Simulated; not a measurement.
# MoS₂: settings compared

Launch command:

```bash
dft run input.yaml --threads 1 --pin off --max-ram 2560MiB --backend cpu --events-out ev --progress --plain --runs-dir out
```

The input file (plane waves):

```yaml
crystal:
  lattice:
    - [1.57875287, 2.73447647, 0.0]
    - [-1.57875287, 2.73447647, 0.0]
    - [0.0, 0.0, 12.44767289]
  atoms:
    - { symbol: Mo, position: [0.33333, 0.33334, 0.25] }
    - { symbol: Mo, position: [0.66666, 0.66667, 0.75] }
    - { symbol: S, position: [0.33333, 0.33334, 0.621] }
    - { symbol: S, position: [0.66666, 0.66667, 0.121] }
    - { symbol: S, position: [0.33333, 0.33334, 0.879] }
    - { symbol: S, position: [0.66667, 0.66667, 0.379] }
  symmetry: { tolerance: 0.0003 }
kpoints:
  mp_grid: { grid: [7, 7, 2], shift: [0, 0, 0] }
magnetization:
  spin_polarized: false
scf:
  occupations: { method: fermi_dirac }
hamiltonian:
  pseudopotentials: { kind: paw }
  xc: r2scan
basis:
  ecutwfc: 500
output:
  forces: true
  stress: true
  eigenvalues: true
  write_density: true
  write_potential: true
  elf: true
  volumetric_format: npy
```

Origin of the cell: a known structure type with other elements, at an estimated volume, so it need not be a known compound.

The smearing width isn't typed, so it takes its default of 0.1 eV.

Output of this run (shortened):

```
Warning: the atoms were moved onto the symmetric positions of the space group found under crystal.symmetry.tolerance 3.0e-4 (fractional; no operation is sought that the atoms, as they stand i […]
Pseudopotentials: kind: paw
Pseudopotential: Mo, paw, valence charge 14, recommended cutoff 500 eV (meta_gga), Mo.paw
Pseudopotential: S, paw, valence charge 6, recommended cutoff 500 eV (meta_gga), S.paw
Functional definition: r2SCAN
  exchange = r2scan_x(k0 = k0, k1 = k1, a1 = a1)
  correlation = r2scan_c
Crystal: 6 atoms, lattice volume = 107.475 Å³
Basis set: ecut = 500 eV, 2721 PW (Γ), exchange–correlation on 96×96×384 points (64 copies of the dense FFT grid, shifted against one another)
Bands: 32, of which v1, the nominal top of the filled ones, is band 26 counted from 1 (25 counted from 0)
Symmetry: 24 space group operations
[… 8 lines left out …]
Initial density: superposition of atomic densities (neutral atoms: chi_scale 0, normalization atom), corrected by the library's trained network
Functional: x = r2scan, c = r2scan; τ floored in thin density (d = 2e-4 eV/Å³)
SCF iter   1: F=—  HF=-13564.115041 eV  Δρ=1.10e-2  dr2=1.91e-1  dr2_τ=1.01e-1
SCF iter   2: F=—  HF=-13564.191348 eV  Δρ=5.31e-3  dr2=1.44e-2  dr2_τ=7.51e-3
SCF iter   3: F=—  HF=-13564.195850 eV  Δρ=3.15e-3  dr2=5.18e-3  dr2_τ=3.88e-4
SCF iter   4: F=—  HF=-13564.199168 eV  Δρ=8.78e-4  dr2=4.48e-4  dr2_τ=2.29e-5
SCF iter   5: F=—  HF=-13564.199443 eV  Δρ=1.23e-4  dr2=2.49e-5  dr2_τ=6.08e-7
SCF iter   6: F=—  HF=-13564.199449 eV  Δρ=1.66e-5  dr2=5.40e-7  dr2_τ=9.86e-9
SCF iter   7: F=-13564.199449 eV  HF=-13564.199449 eV  Δρ=2.50e-6  dr2=6.53e-9  dr2_τ=6.11e-10
SCF 1 converged in 7 iterations: F = -13564.199449 eV  dr2 = 6.53e-9
SCF converged after 7 iterations
Free energy (F): -13564.199449 eV
Harris-Foulkes:  -13564.199449 eV  (|F-HF|=4.76e-9)
Internal energy: -13564.199077 eV  (E = F + TS)
E sigma→0 (E₀):  -13564.199263 eV
Entropy (-TS):   -0.000372 eV (-0.062 meV/atom)
Fermi energy:    11.042701 eV
--- Per-component energies (eV) ---
  E_band       = -350.690426
  E_kinetic    = 1305.947339
  E_local      = -3881.498686  (includes V_loc(G=0)·N_el)
  E_nonlocal   = 396.669280
  E_hartree    = 1487.516054
  E_xc         = -724.131043
  E_vxc        = -890.267244  (∫ρ·V_xc dr)
  E_paw        = -8871.348750  (= ΣΔE_a)
  E_vpaw       = -307.894754  (= ΣTr[D̂ρ^β])
  E_aug_tail   = 0.000019  (compensation charges beyond the density's cutoff)
  E_vtau       = 51.319602  (kinetic-family band-sum trace: ∫τ·v_τ [+ j·A + Jᵃ·Aᵃ] dr)
  E_ewald      = -3276.471816
  E_core_change = -0.881474  (= ΣΔE_core)
  E_smearing   = -0.000372  (= −TS)
  Σ components = -13564.199449   (vs F -13564.199449, Δ=0.00e0)
--- Forces (eV/Å), atoms counted from 1 ---
  atom   1  Mo     0.000000     0.000000     0.000000
  atom   2  Mo    -0.000000     0.000000    -0.000000
  atom   3  S     -0.000000     0.000000     0.927985
  atom   4  S     -0.000000    -0.000000     0.927985
  atom   5  S      0.000000     0.000000    -0.927985
  atom   6  S      0.000000    -0.000000    -0.927985
  max |Σ_I F_I| component: 1.11e-16 eV/Å
--- Stress (GPa, compression-positive) ---
        0.161771      -0.000000       0.000000
       -0.000000       0.161771      -0.000000
        0.000000      -0.000000      -6.572303
  P = ⅓ Tr σ = -2.0829 GPa (-20.829 kbar)
```

The same input was run again with these changes:

1. `kpoints.mp_grid.grid` [7, 7, 2] → [5, 5, 1]; `hamiltonian.hubbard` default → { sites: [{ species: Mo, l: d, u_eff: 6.0 }], double_counting: fll }
2. `magnetization` { spin_polarized: false } → { spin_polarized: true } (starts: random); typed moments: Mo1 1, Mo2 -1, S3 -2, S4 2, S5 -2, S6 -2
3. `magnetization` { spin_polarized: false } → { spin_polarized: true } (starts: ferro); `basis.xc_grid` default → 1; `hamiltonian.hubbard` default → { sites: [{ species: Mo, l: d, u_eff: 3.0 }], double_counting: fll }; typed moments: Mo1 2, Mo2 3, S3 2, S4 1, S5 2, S6 1
4. `crystal.atoms[0].symbol` Mo → mo; `scf.max_iter` default → 50

| run | end | SCF iterations | P (GPa) | max force component (eV/Å) | moment (μB) | ΔE(σ→0) (meV/atom) |
| --- | --- | --- | --- | --- | --- | --- |
| base | converged | 7 | -2.08 | 0.928 | – | 0 |
| 1 | converged | 9 | -1.47 | 0.971 | – | – |
| 2 | converged | 18 | -2.08 | 0.928 | 0.00 | 0.00 |
| 3 | converged | 38 | -2.03 | 0.945 | 0.00 | – |
| 4 | input refused | 0 | – | – | – | – |

Energies are compared only where functional, datasets, charge and starting cell are the same.

Not properties of the system: run 1 (too coarse or loose: `kpoints.mp_grid.grid` = [5, 5, 1]).

Run 2: a starting moment was lost.
Run 3: a starting moment was lost.

Time of the base run: 9.3 s on 1 thread of Arm Neoverse V1, with other jobs on the host, peak memory 0.59 GiB, from the program's own first density.
